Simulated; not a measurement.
**Run, YbGa7Cu4Si**

The input, for the program (plane waves, PAW):

```yaml
crystal:
  lattice:
    - [-0.068082, 0.073562, 4.966183]
    - [3.988817, -4.081758, 2.364201]
    - [4.223697, 4.248555, -2.478492]
  atoms:
    - { symbol: Yb, position: [0.015801, 0.973151, 0.987719] }
    - { symbol: Cu, position: [0.478249, 0.023269, 0.518827] }
    - { symbol: Cu, position: [0.513213, 0.473487, 0.982545] }
    - { symbol: Cu, position: [0.991727, 0.006273, 0.484104] }
    - { symbol: Cu, position: [0.013842, 0.483807, 0.003267] }
    - { symbol: Ga, position: [0.017206, 0.331847, 0.345132] }
    - { symbol: Ga, position: [0.381798, 0.695197, 0.358007] }
    - { symbol: Ga, position: [0.985361, 0.627728, 0.642475] }
    - { symbol: Ga, position: [0.644681, 0.377865, 0.679523] }
    - { symbol: Ga, position: [0.479419, 0.79956, 0.794771] }
    - { symbol: Ga, position: [0.286087, 0.212246, 0.7759] }
    - { symbol: Si, position: [0.534899, 0.232946, 0.208802] }
    - { symbol: Ga, position: [0.72482, 0.799273, 0.205717] }
kpoints:
  mp_grid: { grid: [4, 3, 3], shift: [0.5, 0.5, 0.0] }
magnetization:
  spin_polarized: false
scf:
  occupations: { method: fermi_dirac }
  lower_state_search: "off"
  max_iter: 200
hamiltonian:
  pseudopotentials: { kind: paw }
  xc: pbe
basis:
  ecutwfc: 420
  fft_grid_basis: typed
output:
  forces: true
  stress: true
  eigenvalues: true
  populations: true
  elf: true
  write_potential: true
  volumetric_format: npy
  dos:
    e_range: [-12, 8]
    de: 0.05
    projected: { site_lists: { Cu: [Cu], Ga: [Ga], Si: [Si], Yb: [Yb] } }
checkpoint:
  read: saved_state
```

Command:

```sh
dft run input.yaml --threads 2 --pin off --max-ram 2560MiB --backend cpu --events-out ev --progress --plain --runs-dir out
```

The saved state is an earlier solution for the same cell, perhaps on another mesh. 

Parts of the output:

```
Yb: projections on atomic orbitals take those of the free atom [Kr 4d10] 4f14 5s2 5p6 5d0 6s2, of charge +0.00 (hamiltonian.pseudopotentials.projection_atoms); the dataset's partial waves leave at most 1.5e-4 of an orbital's norm unspanned inside its sphere
Pseudopotentials: kind: paw
Pseudopotential: Yb, paw, valence charge 24, recommended cutoff 420 eV (normal), Yb.paw
Pseudopotential: Cu, paw, valence charge 19, recommended cutoff 420 eV (normal), Cu.paw
Pseudopotential: Ga, paw, valence charge 13, recommended cutoff 420 eV (normal), Ga.paw
Pseudopotential: Si, paw, valence charge 4, recommended cutoff 420 eV (normal), Si.paw
Functional definition: PBE
  exchange = pbe_x(kappa = kappa, mu = beta*pi^2/3)
  correlation = pbe_c(beta = beta)
Crystal: 13 atoms, lattice volume = 171.235 Å³
Basis set: ecut = 420 eV, 3343 PW (Γ), exchange–correlation on 72×90×90 points (8 copies of the dense FFT grid, shifted against one another)
Bands: 117, of which v1, the nominal top of the filled ones, is band 98 counted from 1 (97 counted from 0)
Symmetry: 1 space group operations
Space group: P1 (ITA 1), of the structure as read, at distance tolerance 5.6e-5 Å
k-points: 18 of 36 (time reversal used)
Initial density: read from a saved state, or passed on in memory by an earlier SCF of this step, an earlier step, the calling program or the single point that the run made first
Functional: x = pbe(κ = 0.804, μ = 0.2195), c = pbe(β = 0.0667)
Free energy (F): -67410.7388 eV
Harris-Foulkes:  -67410.7388 eV  (|F-HF|=2.39e-8)
Internal energy: -67410.6057 eV  (E = F + TS)
E sigma→0 (E₀):  -67410.6723 eV
Entropy (-TS):   -0.1331 eV (-10.236 meV/atom)
Fermi energy:    16.7160 eV
--- Per-component energies (eV) ---
  E_band       = -1079.3499
  E_kinetic    = 2452.6447
  E_local      = -35096.9689  (includes V_loc(G=0)·N_el)
  E_nonlocal   = 5077.9374
  E_hartree    = 16080.8216
  E_xc         = -1089.9987
  E_vxc        = -1157.8333  (∫ρ·V_xc dr)
  E_paw        = -28408.5760  (= ΣΔE_a)
  E_vpaw       = -4516.7701  (= ΣTr[D̂ρ^β])
  E_aug_tail   = 0.0003  (compensation charges beyond the density's cutoff)
  E_ewald      = -26426.4663
  E_smearing   = -0.1331  (= −TS)
--- Forces (eV/Å), atoms counted from 1 ---
  atom   1  Yb     1.1283    -0.8099    -0.0006
  atom   2  Cu    -0.7583    -0.5950     3.0332
  atom   3  Cu     2.3805    -0.0892     0.0224
  atom   4  Cu     0.4299     0.5088    -1.1154
  atom   5  Cu     0.7139     0.4396     0.5128
  atom   6  Ga    -0.0491    -1.3722     0.7597
  atom   7  Ga    -2.3334     1.0862    -1.1171
  atom   8  Ga     1.0550    -1.0175     0.3995
  atom   9  Ga    -2.9275    -0.6567     0.8266
  atom  10  Ga    -0.5145     0.4790     0.1717
  atom  11  Ga     1.1384     0.6253    -1.3817
  atom  12  Si     0.1813     1.1047    -1.7761
  atom  13  Ga    -0.4447     0.2968    -0.3350
--- Stress (GPa, compression-positive) ---
       34.2559      -1.1602       2.0666
       -1.1602      26.8839      -3.2811
        2.0666      -3.2811      25.6926
  P = ⅓ Tr σ = 28.9441 GPa (289.441 kbar)
--- Löwdin populations: 13 sites ---
  site symbol       q [e]
     0     Yb     24.5529
     1     Cu     18.1897
     2     Cu     18.1715
     3     Cu     18.1904
     4     Cu     18.1906
     5     Ga     13.3726
     6     Ga     13.2997
     7     Ga     13.2293
     8     Ga     13.3419
     9     Ga     13.2371
    10     Ga     13.3552
    11     Si      3.9939
    12     Ga     13.2876
  spilling = 0.0030 (of n_electrons = 195.0000)
```

Total energies depend on the potentials used, so only differences within one code and one set of settings carry meaning.

Origin: a cell with a point defect, so it need not be a known compound. Caveats: no spin polarisation, so a magnetic state may lie lower; the k mesh is coarse if the cell is a metal; atoms or cell far from equilibrium; f levels without a U or exact exchange are poorly placed.

Time and hardware: the run behind this (13 atoms in its input) took 73 s on 2 threads (processor not recorded). The program was a development build.
